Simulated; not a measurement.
Method: DFT PBE, scalar-relativistic, plane waves, PAW. Cutoff 420 eV, Γ-centred 6×6×6 mesh (10-atom cell), Gaussian smearing of 0.02 eV, no spin polarisation.

The zero of energy is the elements' standard structures at the same level (O₂ as a molecule); no fitted shifts are applied.

Question: Suggest a trial structure for a cubic semiconductor with formula La3BO6, with a gap near 2.5 eV, a formation energy near −2.49 eV/atom and about 13 Å³ per atom, in a cell of 10 atoms. Its symmetry should be Fm-3m (No. 225).

Answer: La3BO6, space group Fm-3m (No. 225). Around La on a site of symmetry -43m lie 12 O at 2.85 Å; La on a site of symmetry m-3m has 6 O at 2.28 Å; B is surrounded by 6 O at 1.72 Å; O is surrounded by 1 B at 1.72 Å, 1 La at 2.28 Å, 4 O at 2.44 Å and 4 La at 2.85 Å.

```cif
data_structure
_symmetry_space_group_name_H-M 'Fm-3m'
_symmetry_Int_Tables_number 225
_cell_length_a 8.0143
_cell_length_b 8.0143
_cell_length_c 8.0143
_cell_angle_alpha 90.000
_cell_angle_beta 90.000
_cell_angle_gamma 90.000
_cell_volume 514.75
loop_
_atom_site_label
_atom_site_type_symbol
_atom_site_symmetry_multiplicity
_atom_site_Wyckoff_symbol
_atom_site_fract_x
_atom_site_fract_y
_atom_site_fract_z
_atom_site_occupancy
La1 La 8 c 0.25000 0.75000 0.75000 1
La2 La 4 b 0.50000 0.00000 0.00000 1
B1 B 4 a 0.00000 0.00000 0.00000 1
O1 O 24 e 0.21500 0.00000 0.00000 1
```

- Volume per atom: 12.87 Å³
- Density: 6.76 g/cm³
- Energy over the elements: −2.489 eV/atom
- Gap on the 6×6×6 mesh of the 10-atom cell: 2.54 eV

It was reached by relaxing an invented guess, and it needn't be the stable form of this composition. The answer needn't be unique; the calculation gave this one.

Kohn–Sham gaps at this level usually fall short of measured ones. Symmetry constrained the relaxation, so the result can be a saddle point.

Wall time of the runs with 10 atoms in the input, where recorded: PBE single point, 4.3 s; PBE cell relaxation (2 runs), 17 to 27 s each. They ran on one thread of Intel Xeon Platinum 8259CL (Skylake/Cascade Lake). Launch command: `dft run input.yaml --threads 1 --pin off --max-ram 2048MiB --backend cpu --events-out ev --progress --plain --runs-dir out`. This isn't a like-for-like benchmark. The hosts were shared, so the times are rough. The program was a development build.
